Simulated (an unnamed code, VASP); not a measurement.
## Two plane-wave programs on TiO

```
Ti O
1.0
     3.00939    0.00000    0.00000
     0.00000    3.00939    0.00000
     0.00000    0.00000    3.68042
Ti O
1 1
Direct
  0.00000 0.00000 0.00000
  0.00000 0.00000 0.50000
```

Alike in both runs: functional PBE; k mesh 18 × 18 × 16; occupations gaussian, width 0.1 eV; no spin polarisation.

The unnamed code relaxed the structure, and its values are those at the end. VASP's run is a single point on that final structure, the one shown.

```csv
,VASP,unnamed code
version,VASP 6.6.1,unnamed code
potentials or method,"VASP PAW PBE potentials, release 64 (Ti_sv, O)","scalar-relativistic, plane waves, PAW"
plane-wave cutoff (eV),520,420
valence electrons in the cell,18,18
```

The unnamed code gave:

- gap on the k mesh at the Fermi level (eV): none
- pressure (GPa): 0.0

Q: What did VASP give for the same quantities?

A: gap on the k mesh at the Fermi level (eV): none; pressure (GPa): 0.2.

A gap of «none» marks a metal or a gap that the smearing closes.

Caveats: semilocal functionals often make such compounds metallic where correlation or magnetic order opens a gap, which also shifts bond lengths.

Time and hardware:

|  | unnamed code | VASP |
| --- | --- | --- |
| wall time | 52 s | not given |
| run on | 1 thread | 1 core |
| processor | Arm Neoverse V2 | Intel Xeon Platinum 8259CL (Skylake/Cascade Lake) |
| launch command | `dft run input.yaml --threads 1 --pin off --max-ram 2048MiB --backend cpu --events-out ev --progress --plain --runs-dir out` | `mpirun -np 1 vasp_std > vasp.out` |

Each run was timed once on a host shared with other jobs, which can slow it. The unnamed code's time covers its whole relaxation, of 4 steps. The unnamed code was a development build.
